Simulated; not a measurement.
Free-standing sheet of GaH2N (a trial structure of the chair type), cell area 8.909 Å²:

```
Ga N H
1.0
     3.20734    0.00000    0.00000
    -1.60367    2.77764    0.00000
     0.00000    0.00000   32.00000
Ga N H
1 1 2
Direct
  0.33333 0.66667 0.51116
  0.66667 0.33333 0.48863
  0.33333 0.66667 0.55953
  0.66667 0.33333 0.45662
```

Theory: DFT PBE+D3(BJ), scalar-relativistic, plane waves, PAW. Plane waves to 420 eV, a k mesh through Γ of 9×9×1 on the computed 4-atom cell and Gaussian smearing (0.02 eV); no spin polarisation. The sheet is isolated along c (Coulomb cut-off).

In an external field along +c, atoms held, its energy changes by 29.209 meV a cell at +0.2 V/Å and by -35.990 meV at −0.2 V/Å.

Q: What dipole and polarisability along c does the sheet have?

A: ΔE = −pF − αF²/2. The odd part gives p = −[ΔE(+F) − ΔE(−F)]/(2F) = -0.1630 e·Å a cell (-0.783 D; the two faces differ). The even part gives α = −[ΔE(+F) + ΔE(−F)]/F² = 0.1695 e·Å²/V.

Q: What thickness does that polarisability stand for?

A: α/(ε0·A) = 0.1695 × 180.95/8.909 = 3.44 Å. For a slab of thickness t and dielectric constant ε this equals t(1 − 1/ε), so it is the thickness over which the sheet would screen the field wholly.

Q: Predict the energy change at +0.35 V/Å.

A: −p·0.35 − α·0.35²/2 = 46.67 meV; the calculation gives 46.65 meV, so the response is still linear.

Wall-clock times with 4 atoms in the input: PBE+D3(BJ) single point (2 runs), 11 to 14 s each; PBE+D3(BJ) cell relaxation, 16 s. They ran on one thread (processor not recorded). Each time covers all that its run computed. The program was a development build.
